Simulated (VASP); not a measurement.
# NiHO2 (Pnma) in VASP: single point with PBEsol

Aim: the single point of NiHO2 with PBEsol.

All numbers are computed with VASP 6.6.1; they aren't measurements. Logs are shortened: lines on timing, memory, paths and dates and some standing lists are left out, and cuts for length are marked.

## 1. Starting point

Symmetry: Pnma, No. 62, orthorhombic system. The conventional cell has a = 9.754 Å, b = 2.963 Å, c = 4.511 Å, α = 90.00°, β = 90.00°, γ = 90.00°. Ni (site symmetry m) is surrounded by 6 O at 1.87 to 2.10 Å. O (site symmetry m) has 1 H at 1.79 Å and 3 Ni at 1.87 to 1.92 Å as nearest neighbours. O (site symmetry m) has 1 H at 0.97 Å as nearest neighbours. H (site symmetry m) has 1 O at 0.97 Å as nearest neighbours.

The cell was built by a generator and needn't be a form met in nature.

## 2. Single point, PBEsol

File INCAR:

```
PREC = Accurate
ENCUT = 520
EDIFF = 1E-6
ISMEAR = -1
SIGMA = 0.1
LREAL = Auto
LASPH = True
NELM = 100
ALGO = Fast
ISIF = 2
LWAVE = False
LCHARG = True
GGA = PS
LELF = True
LVHAR = True
NBANDS = 60
```

File KPOINTS:

```
regular mesh
0
Gamma
  3 10 7
```

File POSCAR:

```
NiHO2
1.0
    9.7537630600      0.0000000000      0.0000000000
    0.0000000000      2.9629315500      0.0000000000
    0.0000000000      0.0000000000      4.5111840800
Ni O H
4 8 4
Direct
    0.8524000000      0.2500000000      0.0516000000
    0.6476000000      0.7500000000      0.5516000000
    0.3524000000      0.2500000000      0.4484000000
    0.1476000000      0.7500000000      0.9484000000
    0.2028000000      0.2500000000      0.7069000000
    0.2972000000      0.7500000000      0.2069000000
    0.7028000000      0.2500000000      0.7931000000
    0.7972000000      0.7500000000      0.2931000000
    0.0519000000      0.2500000000      0.2050000000
    0.4481000000      0.7500000000      0.7050000000
    0.5519000000      0.2500000000      0.2950000000
    0.9481000000      0.7500000000      0.7950000000
    0.0820000000      0.2500000000      0.4090000000
    0.4180000000      0.7500000000      0.9090000000
    0.5820000000      0.2500000000      0.0910000000
    0.9180000000      0.7500000000      0.5910000000
```

Potentials or basis: VASP PAW PBE potentials, release 64 (Ni, O, H).

Command:

```bash
$ cat potpaw_PBE.64/Ni/POTCAR potpaw_PBE.64/O/POTCAR potpaw_PBE.64/H/POTCAR > POTCAR
$ mpirun -np 1 vasp_std > vasp.out
```

OUTCAR:

```text
PREC = Accurate
   ENCUT = 520
   EDIFF = 1E-6
   ISMEAR = -1
   LREAL = Auto
   LASPH = True
   NELM = 100
   ISIF = 2
   GGA = PS

 ion  position               nearest neighbor table
   1  0.852  0.250  0.052-   7 1.87   8 1.92   8 1.92   9 2.07  12 2.10  12 2.10
   2  0.648  0.750  0.552-   8 1.87   7 1.92   7 1.92  10 2.07  11 2.10  11 2.10
   3  0.352  0.250  0.448-   5 1.87   6 1.92   6 1.92  11 2.07  10 2.10  10 2.10
   4  0.148  0.750  0.948-   6 1.87   5 1.92   5 1.92  12 2.07   9 2.10   9 2.10
   5  0.203  0.250  0.707-   3 1.87   4 1.92   4 1.92
   6  0.297  0.750  0.207-   4 1.87   3 1.92   3 1.92
   7  0.703  0.250  0.793-   1 1.87   2 1.92   2 1.92
   8  0.797  0.750  0.293-   2 1.87   1 1.92   1 1.92
   9  0.052  0.250  0.205-  13 0.97   1 2.07   4 2.10   4 2.10
  10  0.448  0.750  0.705-  14 0.97   2 2.07   3 2.10   3 2.10
  11  0.552  0.250  0.295-  15 0.97   3 2.07   2 2.10   2 2.10
  12  0.948  0.750  0.795-  16 0.97   4 2.07   1 2.10   1 2.10
  13  0.082  0.250  0.409-   9 0.97
  14  0.418  0.750  0.909-  10 0.97
  15  0.582  0.250  0.091-  11 0.97
  16  0.918  0.750  0.591-  12 0.97

  LATTYP: Found a simple orthorhombic cell.
 ALAT       =     2.9629315500
 B/A-ratio  =     1.5225407688
 C/A-ratio  =     3.2919299334

  Lattice vectors:

 A1 = (   0.0000000000,   2.9629315500,   0.0000000000)
 A2 = (   0.0000000000,   0.0000000000,   4.5111840800)
 A3 = (   9.7537630600,   0.0000000000,   0.0000000000)

Analysis of symmetry for initial positions (statically):
=====================================================================
 Subroutine PRICEL returns:
 Original cell was already a primitive cell.

 Routine SETGRP: Setting up the symmetry group for a
 simple orthorhombic supercell.

 Subroutine GETGRP returns: Found  8 space group operations
 (whereof  2 operations were pure point group operations)
 out of a pool of  8 trial point group operations.

The static configuration has the point symmetry S_2 .
 The point group associated with its full space group is D_2h.

Analysis of symmetry for dynamics (positions and initial velocities):
=====================================================================
 Subroutine PRICEL returns:
 Original cell was already a primitive cell.

 Routine SETGRP: Setting up the symmetry group for a
 simple orthorhombic supercell.

 Subroutine GETGRP returns: Found  8 space group operations
 (whereof  2 operations were pure point group operations)
 out of a pool of  8 trial point group operations.

The dynamic configuration has the point symmetry S_2 .
 The point group associated with its full space group is D_2h.

 Subroutine INISYM returns: Found  8 space group operations
 (whereof  2 operations are pure point group operations),
 and found     1 'primitive' translations

----------------------------------------------------------------------------------------

                                     Primitive cell

  volume of cell :     130.3720

  direct lattice vectors                    reciprocal lattice vectors
     9.753763060  0.000000000  0.000000000     0.102524533  0.000000000  0.000000000
     0.000000000  2.962931550  0.000000000     0.000000000  0.337503578  0.000000000
     0.000000000  0.000000000  4.511184080     0.000000000  0.000000000  0.221671291

  length of vectors
     9.753763060  2.962931550  4.511184080     0.102524533  0.337503578  0.221671291

  position of ions in fractional coordinates (direct lattice)
     0.852400000  0.250000000  0.051600000
     0.647600000  0.750000000  0.551600000
     0.352400000  0.250000000  0.448400000
     0.147600000  0.750000000  0.948400000
     0.202800000  0.250000000  0.706900000
     0.297200000  0.750000000  0.206900000
[... 8 lines left out ...]
     0.582000000  0.250000000  0.091000000
     0.918000000  0.750000000  0.591000000

  ion indices of the primitive-cell ions
   primitive index   ion index
                 1           1
                 2           2
                 3           3
                 4           4
                 5           5
                 6           6
[... 8 lines left out ...]
                15          15
                16          16

----------------------------------------------------------------------------------------

 KPOINTS: regular mesh

Automatic generation of k-mesh.
 Grid dimensions read from file:
 generate k-points for:    3   10    7

 Generating k-lattice:

  Cartesian coordinates                     Fractional coordinates (reciprocal lattice)
     0.034174844  0.000000000  0.000000000     0.333333333  0.000000000  0.000000000
     0.000000000  0.033750358  0.000000000     0.000000000  0.100000000  0.000000000
     0.000000000  0.000000000  0.031667327     0.000000000  0.000000000  0.142857143

  Length of vectors
     0.034174844  0.033750358  0.031667327

  Shift w.r.t. Gamma in fractional coordinates (k-lattice)
     0.000000000  0.000000000  0.000000000

 Subroutine IBZKPT returns following result:
 ===========================================

 Found     48 irreducible k-points:

 Following reciprocal coordinates:
            Coordinates               Weight
  0.000000  0.000000  0.000000      1.000000
  0.333333  0.000000  0.000000      2.000000
  0.000000  0.100000  0.000000      2.000000
  0.333333  0.100000  0.000000      4.000000
  0.000000  0.200000  0.000000      2.000000
  0.333333  0.200000  0.000000      4.000000
[... 16 lines left out ...]
  0.000000  0.500000  0.142857      2.000000
  0.333333  0.500000  0.142857      4.000000
 [... further k-points ...]
   k-points           NKPTS =     48   k-points in BZ     NKDIM =     48   number of bands    NBANDS=     60
   number of dos      NEDOS =    301   number of ions     NIONS =     16
   total plane-waves  NPLWV =  69120
   dimension x,y,z NGX =    80 NGY =   24 NGZ =   36
   dimension x,y,z NGXF=   160 NGYF=   48 NGZF=   72
   ions per type =               4   8   4
   NGX,Y,Z   is equivalent  to a cutoff of  13.64, 13.47, 13.27 a.u.
   NGXF,Y,Z  is equivalent  to a cutoff of  27.27, 26.93, 26.53 a.u.
 SYSTEM =  unknown system
   PREC   = accura    normal or accurate (medium, high low for compatibility)
   ISTART =      0    job   : 0-new  1-cont  2-samecut
   ICHARG =      2    charge: 1-file 2-atom 10-const
   ISPIN  =      1    spin polarized calculation?
   LNONCOLLINEAR =      F non collinear calculations
   LSORBIT =      F    spin-orbit coupling
   LASPH  =      T    aspherical Exc in radial PAW
   ENCUT  =  520.0 eV  38.22 Ry    6.18 a.u.  18.14  5.51  8.39*2*pi/ulx,y,z
   NELM   =    100;   NELMIN=  2; NELMDL= -5     # of ELM steps
   EDIFF  = 0.1E-05   stopping-criterion for ELM
   LREAL  =      T    real-space projection
   EDIFFG = 0.1E-04   stopping-criterion for IOM
   NSW    =      0    number of steps for IOM
   IBRION =     -1    ionic relax: 0-MD 1-quasi-New 2-CG
   NFREE  =      0    steps in history (QN), initial steepest desc. (CG)
   ISIF   =      2    stress and relaxation
   ISYM   =      2    0-nonsym 1-usesym 2-fastsym
   POTIM  = 0.5000    time-step for ionic-motion
   TEBEG  =    0.0;   TEEND  =   0.0 temperature during run
   PSTRESS=    0.0 pullay stress
   NELECT =      92.0000    total number of electrons
   NUPDOWN=      -1.0000    fix difference up-down
   EMIN   =  10.00;   EMAX   =-10.00  energy-range for DOS
   EFERMI =   0.00;   METHOD = LEGACY
   ISMEAR =    -1;   SIGMA  =   0.10  broadening in eV -4-tet -1-fermi 0-gaus
   EFERMI_NEDOS =   21; number of points for ismear=-14 and -15
   IALGO  =     68    algorithm
   IMIX   =      4    mixing-type and parameters
     AMIX     =   0.40;   BMIX     =  1.00
     AMIX_MAG =   1.60;   BMIX_MAG =  1.00
  volume/ion in A,a.u.               =       8.15        54.99
  Fermi-wavevector in a.u.,A,eV,Ry     =   1.457503  2.754280 28.903042  2.124314
  Thomas-Fermi vector in A             =   2.574296
   LORBIT       =      0    0 simple, 1 ext, 2 COOP (PROOUT), +10 PAW based schemes
   GGA     = PS    functional components
   LHFCALC =     F    Hartree Fock is set to
   AEXX    =    0.0000 exact exchange contribution
   IVDW    =     0    specifies the selected vdW correction
   LEPSILON=     F    determine dielectric tensor
   LRPA    =     F    only Hartree local field effects (RPA)
 non-spin polarized calculation
 RMM-DIIS sequential band-by-band and
  energy-cutoff  :      520.00
  volume of cell :      130.37
 maximum number of plane-waves:      3536
 NGX is ok and might be reduce to    80
   NGX = 37   NGY = 11   NGZ = 17

 number of electron      91.9999980 magnetization

 Free energy of the ion-electron system (eV)
  ---------------------------------------------------
  ext. energy  EPLUGINS =         0.00000000
  ---------------------------------------------------
  free energy    TOTEN  =       -92.88188862 eV

  energy without entropy =      -92.56450894  energy(sigma->0) =      -92.72319878

 E-fermi :   4.1311     XC(G=0): -11.5296

 val. band max:        4.1309253803   @ k =   0.3333   0.3000   0.0000
 cond. band min:       4.1375620384   @ k =   0.0000   0.2000   0.2857
 fundamental gap:      0.0066366580
 Fermi energy:         4.1311390409

 k-point     1 :       0.0000    0.0000    0.0000
  band No.  band energies     occupation
      1     -16.2975      2.00000
      2     -15.9608      2.00000
      3     -15.4490      2.00000
      4     -15.0935      2.00000
      5     -14.3083      2.00000
      6     -14.1857      2.00000
[... 50 lines left out ...]
     57      13.6052      0.00000
     58      14.4184      0.00000

 k-point     2 :       0.3333    0.0000    0.0000
  band No.  band energies     occupation
      1     -16.2361      2.00000
      2     -16.0789      2.00000
      3     -15.3229      2.00000
      4     -15.1561      2.00000
      5     -14.2860      2.00000
      6     -14.2265      2.00000
[... 50 lines left out ...]
     57      13.3931      0.00000
     58      14.0037      0.00000
[... 1279 lines left out ...]
     57      14.5309      0.00000
     58      14.5389      0.00000

 k-point    24 :       0.3333    0.5000    0.1429
  band No.  band energies     occupation
      1     -15.2991      2.00000
      2     -15.2991      2.00000
      3     -15.2781      2.00000
      4     -15.2781      2.00000
      5     -13.8995      2.00000
      6     -13.8995      2.00000
[... 50 lines left out ...]
     57      14.6812      0.00000
     58      14.6945      0.00000

 [... further k-points ...]

 [bands above 58 left out]

------------------------ aborting loop because EDIFF is reached ----------------------------------------

  FORCE on cell =-STRESS in cart. coord.  units (eV):
  Direction    XX          YY          ZZ          XY          YZ          ZX
  --------------------------------------------------------------------------------------
  -------------------------------------------------------------------------------------
  Total       -7.5715901    -10.4985071     -4.7455324      0.0000000      0.0000000      0.0000000
  in kB      -93.0493418   -129.0190261    -58.3191457      0.0000000      0.0000000      0.0000000
  external PRESSURE =     -93.4625045 kB  Pullay stress =       0.0000000 kB

 VOLUME and BASIS-vectors are now :
 -----------------------------------------------------------------------------
  energy-cutoff  :      520.00
  volume of cell :      130.37
      direct lattice vectors                 reciprocal lattice vectors
     9.753763060  0.000000000  0.000000000     0.102524533  0.000000000  0.000000000
     0.000000000  2.962931550  0.000000000     0.000000000  0.337503578  0.000000000
     0.000000000  0.000000000  4.511184080     0.000000000  0.000000000  0.221671291

 POSITION                                       TOTAL-FORCE (eV/Angst)
 -----------------------------------------------------------------------------------
      8.31411      0.74073      0.23278         0.978088      0.000000     -0.733850
      6.31654      2.22220      2.48837        -0.978088      0.000000     -0.733850
      3.43723      0.74073      2.02281         0.978088      0.000000      0.733850
      1.43966      2.22220      4.27841        -0.978088     -0.000000      0.733850
      1.97806      0.74073      3.18896        -0.297738      0.000000      0.179287
      2.89882      2.22220      0.93336         0.297738      0.000000      0.179287
[... 8 lines left out ...]
      5.67669      0.74073      0.41052         0.718564     -0.000000     -1.610584
      8.95395      2.22220      2.66611        -0.718564      0.000000     -1.610584
 -----------------------------------------------------------------------------------
    total drift:                               -0.000000     -0.000000      0.000000

  FREE ENERGIE OF THE ION-ELECTRON SYSTEM (eV)
  ---------------------------------------------------
  free  energy   TOTEN  =       -92.8818886167 eV

  energy  without entropy=      -92.5645089373  energy(sigma->0) =      -92.72319878
```

It took 12 min on 1 thread of Intel Xeon Platinum 8488C (Sapphire Rapids), shared host; peak memory 0.4 GiB.

Results:

| Property | Result |
| --- | --- |
| Free energy | -92.8819 eV |
| Pressure | -9.3 GPa |
| Largest force | 2.604 eV/Å |
| Band gap on the k mesh | none (metal or under the smearing width) |

Forces on the atoms (eV/Å):
```
Ni   0.978  0.000 -0.734
Ni  -0.978  0.000 -0.734
Ni   0.978  0.000  0.734
Ni  -0.978  0.000  0.734
O   -0.298  0.000  0.179
O    0.298  0.000  0.179
O   -0.298  0.000 -0.179
O    0.298  0.000 -0.179
O   -0.507  0.000 -2.554
O    0.507  0.000 -2.554
O   -0.507  0.000  2.554
O    0.507  0.000  2.554
H    0.719  0.000  1.611
H   -0.719  0.000  1.611
H    0.719  0.000 -1.611
H   -0.719  0.000 -1.611
```

Caveat: the PAW data sets were made with another functional, which shifts forces and pressure a little; the run has no spin polarisation; semilocal functionals often make such compounds metallic where correlation or magnetic order opens a gap, which also shifts bond lengths.
